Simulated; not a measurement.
An ordered 8-atom cell of In4PN3 on the zincblende lattice (R3m), relaxed with r2SCAN. It is trigonal, R3m (No. 160); conventional cell a = 3.665 Å, c = 36.753 Å, 17.81 Å³ an atom. N has 4 In at 2.15–2.22 Å; N has 4 In at 2.17–2.21 Å; N has 4 In at 2.18–2.21 Å; P has 4 In at 2.45–2.56 Å; In has 4 N at 2.17–2.22 Å; In has 4 N at 2.18–2.21 Å; In has 3 N at 2.21 Å and 1 P at 2.56 Å; In has 1 N at 2.15 Å and 3 P at 2.45 Å.

```
N P In
1.0
     1.83244    1.05796   12.25085
    -1.83244    1.05796   12.25085
     0.00000   -2.11592   12.25085
N P In
3 1 4
Direct
  0.00648 0.00648 0.00648
  0.75017 0.75017 0.75017
  0.49378 0.49378 0.49378
  0.24781 0.24781 0.24781
  0.69125 0.69125 0.69125
  0.43450 0.43450 0.43450
  0.17805 0.17805 0.17805
  0.94797 0.94797 0.94797
```

The questions ask for values computed with a PAW code on this geometry. No magnetic order and no zero-point or thermal motion; the cell was built from a prototype and may be hypothetical.

Problem. What gap does PBE give, and where are the band edges?

Solution. With PBE the bands overlap by 0.39 eV (counted from 1, band 36 peaks at Γ and band 37 bottoms out at L–Γ (0.70 of the way from L)): no gap.

Problem. How does the gap change from PBE to PBE+SOC (8×8×8)?

Solution. PBE+SOC gives no gap: the lowest nominally empty band dips 0.35 eV below the top of the last filled one (its bottom at L–Γ (0.70 of the way from L), the top at Γ), so the cell is a metal or semimetal at this level.

Problem. Estimate the gap with r2SCAN on 8×8×8.

Solution. r2SCAN gives no gap: the lowest nominally empty band dips 0.33 eV below the top of the last filled one (its bottom at L–Γ (0.70 of the way from L), the top at Γ), so the cell is a metal or semimetal at this level.

Only the levels marked +SOC include spin-orbit coupling.

Where an edge lies off the special points, it is a point of the mesh or the k point where a search put PBE's edge or least direct gap, reused for the other functionals, whose own edges may lie a little apart; PBE's own value is read along its path and can be a few hundredths of an eV high.

Cost: 5 timed runs behind this (inputs of 8 atoms) took 34 s to 3.2 min of wall time each (median 2.6 min), on 4 threads of Intel Xeon at 2.5 GHz (Skylake/Cascade Lake). For example: PBE band structure, 34 s; r2SCAN single point, 41 s; r2SCAN relaxation, 2.7 min; PBE relaxation, 3.2 min. Launch command: `dft run input.yaml --threads 4 --pin off --max-ram 6451MiB --backend cpu --events-out ev --progress --plain --runs-dir out`. Each time covers all that its run computed. The hosts were shared, so the times are rough. The program was a development build.
